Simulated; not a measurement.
# Trial structures of Al3H: starts and ends

Method: DFT PBE, scalar-relativistic, plane waves, PAW. Settings: cutoff 420 eV, Γ-centred meshes spaced at most about 0.3 Å⁻¹, and about 0.25 Å⁻¹ or finer for metals (2π included), Gaussian smearing. No spin polarisation in the final relaxations.

Each guess was relaxed in cell and atoms at zero pressure, within the symmetry of its start. All energies are static (0 K, no zero-point motion). Coordination counts Al atoms around H (those within 1.25 times the shortest such distance or 1.15 times the sum of covalent radii; a plus sign parts nearer from farther groups; the shortest distance is added where it is long for a bond).

```tsv
guess	made from	start group	V start (Å³/atom)	end group	V end (Å³/atom)	coordination at the end	gap on mesh (eV)	E over the lowest end (meV/atom)
1	Li3Pd type	Fm-3m	16.2	Fm-3m (BiF3 (D0_3))	14.7	H 8+6 from 2.7 Å	0	195
2	ZrAl3 type	Pm-3m	14.6	Pm-3m (Cu3Au (L1_2))	14.8	H 12 from 2.8 Å	0	262
3	random cell	P6/mmm	13.1	P6/mmm	15.3	H 2	0	168
4	random cell	P6/mmm	16.4	P6/mmm	16.8	H 12 from 3.0 Å	0	497
5	V3Sn type	P6_3/mmc	12.0	?	?	?	?	?
6	Mg3Zn type	P-6m2	16.8	P-6m2	13.4	H 6 from 2.2 Å	0	0
```

Guess 5 as it starts:

```
CELL_PARAMETERS angstrom
5.16422 0.00000 0.00000
-2.58211 4.47234 0.00000
0.00000 0.00000 4.13975
ATOMIC_POSITIONS crystal
Al 0.14971 0.29943 0.75000
Al 0.85029 0.14971 0.25000
Al 0.85029 0.70057 0.25000
Al 0.14971 0.85029 0.75000
Al 0.70057 0.85029 0.75000
Al 0.29943 0.14971 0.25000
H 0.66667 0.33333 0.75000
H 0.33333 0.66667 0.25000
```

Question: Predict the end of this guess and its energy over the lowest end.

Answer: It ends in the Ni3Sn (D0_19) type, space group P6_3/mmc (No. 194), with a = 5.718 Å, c = 4.163 Å, 14.7 Å³/atom and no gap. It lies 249 meV/atom over the lowest end, above guess 1 and below guess 2. Counting Al atoms around H, this end has H 6+6 from 2.6 Å and the lowest (guess 6) has H 6 from 2.2 Å.

```yaml
crystal:
  lattice:
    - [5.71805, 0.00000, 0.00000]
    - [-2.85902, 4.95197, 0.00000]
    - [0.00000, 0.00000, 4.16280]
  atoms:
    - { symbol: Al, position: [0.17664, 0.35327, 0.75000] }
    - { symbol: Al, position: [0.82336, 0.17664, 0.25000] }
    - { symbol: Al, position: [0.82336, 0.64673, 0.25000] }
    - { symbol: Al, position: [0.17664, 0.82336, 0.75000] }
    - { symbol: Al, position: [0.64673, 0.82336, 0.75000] }
    - { symbol: Al, position: [0.35327, 0.17664, 0.25000] }
    - { symbol: H, position: [0.66667, 0.33333, 0.75000] }
    - { symbol: H, position: [0.33333, 0.66667, 0.25000] }
```

The zero of energy is the elements' standard structures at the same level (H₂ as a molecule); no fitted shifts are applied.

Question: Is the lowest end bound against the elements?

Answer: No: its formation energy is +0.22 eV/atom. A positive value: parting into the elements would lower its energy.

The k mesh leaves some 4 meV/atom of noise in the energy of each metallic cell. With hydrogen, zero-point motion can shift formation energies by some tens of meV/atom. Cells relaxed within their symmetry can be saddle points; a later kick test found a lower structure for Al3H P6/mmm and Al3H P6/mmm. A lower structure may well exist outside this small set. Some structure types and database cells were kept out of the candidates from the start, so a known form may be missing.

Cost: 6 of the runs behind this (PBE cell relaxation; inputs of 4 to 8 atoms) took 9.2 s to 2 min of wall time each (median 26 s), on one thread of Arm Neoverse V2. Launch command: `dft run input.yaml --threads 1 --pin off --max-ram 2560MiB --backend cpu --events-out ev --progress --plain --runs-dir out`. The hosts were shared with other jobs. The program was a development build.
